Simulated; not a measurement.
Theory: DFT PBE, scalar-relativistic, plane waves, PAW. Settings: cutoff 420 eV, Γ-centred meshes spaced at most about 0.3 Å⁻¹, and about 0.25 Å⁻¹ or finer for metals (2π included), Gaussian smearing. No spin polarisation.

Temperature and zero-point effects are left out.

Two relaxed structures of TaB3Mo2:

1. Space group Cmmm (No. 65), orthorhombic, a = 4.432 Å, b = 11.135 Å, c = 3.052 Å. Ta has 2 B at 2.22 Å, 4 B at 2.38 Å, 2 Ta at 3.05 Å, 4 Mo at 3.06 Å and 2 Mo at 3.46 Å; around B on a site of symmetry m2m lie 2 Mo at 2.24 Å and 2 Ta at 2.38 Å; B on a site of symmetry mmm is surrounded by 2 Mo at 2.11 Å and 2 Ta at 2.22 Å; Mo has 1 B at 2.11 Å, 2 B at 2.24 Å, 2 Mo at 2.59 Å, 4 B at 2.71 Å, 2 Mo at 3.05 Å, 2 Ta at 3.06 Å and 1 Ta at 3.46 Å.

2. Space group P6/mmm (No. 191), hexagonal, a = 5.188 Å, c = 3.160 Å. Ta is surrounded by 6 Mo at 3.00 Å, 12 B at 3.04 Å and 2 Ta at 3.16 Å; B is surrounded by 4 Mo at 2.18 Å, 4 B at 2.59 Å and 4 Ta at 3.04 Å; around Mo lie 6 B at 2.18 Å, 3 Ta at 3.00 Å and 5 Mo at 3.00–3.16 Å.

Question: Which would you expect to be lower, and how large is the difference?

Answer: Cell 1 is lower, by 11 meV/atom. Cell 1 has space group Cmmm (No. 65), 12.6 Å³/atom and no gap on its mesh; cell 2 has space group P6/mmm (No. 191), 12.3 Å³/atom and no gap. Counting B atoms around Mo and Ta (those within 1.25 times the shortest such distance or 1.15 times the sum of covalent radii; a plus sign parts nearer from farther groups; the shortest distance is added where it is long for a bond), cell 1 has Ta 6, Mo 3+4 and cell 2 has Ta 12 from 3.0 Å, Mo 6. Even the lower one lies +0.26 eV/atom against the reference forms of the elements (uncorrected), so neither is stable at this level. Both come from invented guesses. The lowest form computed isn't among them: it has space group P-3m1 (No. 164), 11.4 Å³/atom and lies 0.65 eV/atom below the best shown.

The k mesh leaves some 4 meV/atom of noise in the energy of each metallic cell. Spin–orbit coupling, which can matter for Ta, is left out. Cells relaxed within their symmetry can be saddle points. Some candidate types were left out of the draw beforehand, so a known form may be missing.
